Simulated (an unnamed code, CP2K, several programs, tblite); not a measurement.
Energy against volume for an ordered 4-atom cell of MgSnSb2 on the zincblende lattice (R3m), at fixed shape and fractional coordinates, computed by several methods (PBE and r2SCAN, where shown, with plane waves in the unnamed code); the cell shown is that of r2SCAN. With free coordinates or axes held, a curve is too stiff, and on another method's shape its minimum isn't the method's own volume. It is trigonal, R3m (No. 160); a = 4.639 Å, c = 22.430 Å in the conventional setting, 34.84 Å³ an atom. Mg is surrounded by 4 Sb at 2.74–2.94 Å; Sn is surrounded by 4 Sb at 2.76–2.93 Å; Sb is surrounded by 3 Mg at 2.74 Å and 1 Sn at 2.76 Å; Sb is surrounded by 3 Sn at 2.93 Å and 1 Mg at 2.94 Å. No spin polarisation and no zero-point or thermal motion; the cell was built from a prototype and may be hypothetical. Energies count from each curve's lowest point; fits are third-order Birch-Murnaghan.

Space group R3m:H (No. 160). a = 4.639 Å, b = 4.639 Å, c = 22.430 Å, α = 90.00°, β = 90.00°, γ = 120.00°
```tsv
atom	site	symmetry	x	y	z
Mg	3a	3m	0.0000	0.0000	0.0098
Sn	3a	3m	0.3333	0.6667	0.1589
Sb	3a	3m	0.3333	0.6667	0.0358
Sb	3a	3m	0.6667	0.3333	0.2121
```

GFN1-xTB (tblite), on the shape of the cell shown, as a cluster of 108 atoms at the zone centre:
```csv
V (Å³/atom),E (meV/atom)
30.656,0.00
32.746,27.72
34.837,90.88
36.927,177.60
39.017,279.90
```
The lowest point is an end point, so the minimum isn't bracketed.

PBE/DZVP (CP2K), on the shape of the cell shown:

| V (Å³/atom) | E (meV/atom) |
| --- | --- |
| 30.656 | 134.31 |
| 32.746 | 44.20 |
| 34.837 | 17.59 |
| 36.927 | 0.00 |
| 39.017 | 12.74 |

The points scatter about a smooth fit, so no fit is quoted.

**Question.** r2SCAN, on the shape of its own relaxed cell, gives

| V (Å³/atom) | E (meV/atom) |
| --- | --- |
| 32.746 | 17.49 |
| 33.792 | 4.12 |
| 34.837 | 0.00 |
| 35.882 | 3.71 |
| 36.927 | 14.09 |

What equilibrium volume and bulk modulus follow?

**Answer.** V₀ = 34.84 Å³ an atom and B₀ = 40 GPa.

PBE, on the shape of its own relaxed cell:
```csv
V (Å³/atom),E (meV/atom)
33.680,15.90
34.755,3.76
35.830,0.00
36.905,3.36
37.980,12.78
```
V₀ = 35.83 Å³ an atom and B₀ = 35 GPa.

light PBE (260 eV, its own mesh), on the shape of the cell shown:
```tsv
V (Å³/atom)	E (meV/atom)
32.050	148.19
33.443	101.58
34.837	71.15
36.230	9.72
37.624	1.43
39.017	0.00
```
The lowest point is an end point, so the minimum isn't bracketed.

Wall times, where recorded: PBE single point in the unnamed code (11 runs, 4 atoms), 0.44 to 3.4 s each on 2 threads; r2SCAN single point in the unnamed code (5 runs, 4 atoms), 6.2 to 6.9 s each on 2 threads. They ran on Intel Xeon 6975P-C (Granite Rapids). The times give a sense of scale, and aren't a controlled comparison. The hosts were shared with other jobs. The unnamed code was a development build.
